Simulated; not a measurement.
Level of theory: DFT PBE, scalar-relativistic, plane waves, PAW. All cells share a 420 eV cutoff and Γ-centred k meshes spaced at most about 0.3 Å⁻¹ (about 0.25 or finer for metals, 2π included). No spin polarisation.

All energies are static (0 K, no zero-point motion).

Problem. Order these relaxed structures of Sc2BSb3 by energy, lowest first, with the energy over the lowest of them.
1.

```
Sc B Sb
1.0
     6.30366    0.00000    0.00000
    -3.15183    5.45913    0.00000
     0.00000    0.00000    4.55652
Sc B Sb
2 1 3
Direct
  0.33333 0.66667 0.00000
  0.66667 0.33333 0.00000
  0.00000 0.00000 0.00000
  0.50000 0.00000 0.50000
  0.00000 0.50000 0.50000
  0.50000 0.50000 0.50000
```

2.

```
Sc B Sb
1.0
     3.71400    0.00000    0.00000
     0.00000    3.71400    0.00000
     0.00000    0.00000    9.04887
Sc B Sb
2 1 3
Direct
  0.50000 0.00000 0.24338
  0.00000 0.50000 0.75662
  0.00000 0.00000 0.00000
  0.50000 0.00000 0.60152
  0.00000 0.50000 0.39848
  0.50000 0.50000 0.00000
```

3.

```
Sc B Sb
1.0
    -2.67618    2.67618    5.79385
     2.67618   -2.67618    5.79385
     2.67618    2.67618   -5.79385
Sc B Sb
2 1 3
Direct
  0.50000 0.00000 0.50000
  0.00000 0.50000 0.50000
  0.50000 0.50000 0.00000
  0.00000 0.00000 0.00000
  0.75000 0.25000 0.50000
  0.25000 0.75000 0.50000
```

4.

```
Sc B Sb
1.0
     5.05626    0.00000    0.00000
    -2.52813    4.37885    0.00000
     0.00000    0.00000    5.95350
Sc B Sb
2 1 3
Direct
  0.66667 0.33333 0.24742
  0.66667 0.33333 0.75258
  0.00000 0.00000 0.00000
  0.00000 0.00000 0.50000
  0.33333 0.66667 0.00000
  0.33333 0.66667 0.50000
```

Solution. 2 (0 meV/atom), 4 (468 meV/atom), 1 (528 meV/atom), 3 (572 meV/atom). Forms: cell 2 P-4m2; cell 4 P-6m2; cell 1 P6/mmm; cell 3 I4/mmm. Counting B or Sb atoms around Sc (for each partner element, those within 1.25 times its shortest distance or 1.15 times the sum of covalent radii, where it is the nearest in units of that sum or under 1.3; a plus sign parts groups by distance over the sum of covalent radii): cell 2 has Sc 9; cell 4 has Sc 9+3; cell 1 has Sc 6; cell 3 has Sc 6. Cell 4 holds Sb–Sb bonds in all directions (shortest 2.92 Å) (bonds between like non-metal atoms; other contacts aren't counted). All come from invented guesses.

These runs have no spin–orbit coupling, which can matter for Sb. Cells relaxed within their symmetry can be saddle points. Some types were kept out of the candidates beforehand, so the set may lack a known form.
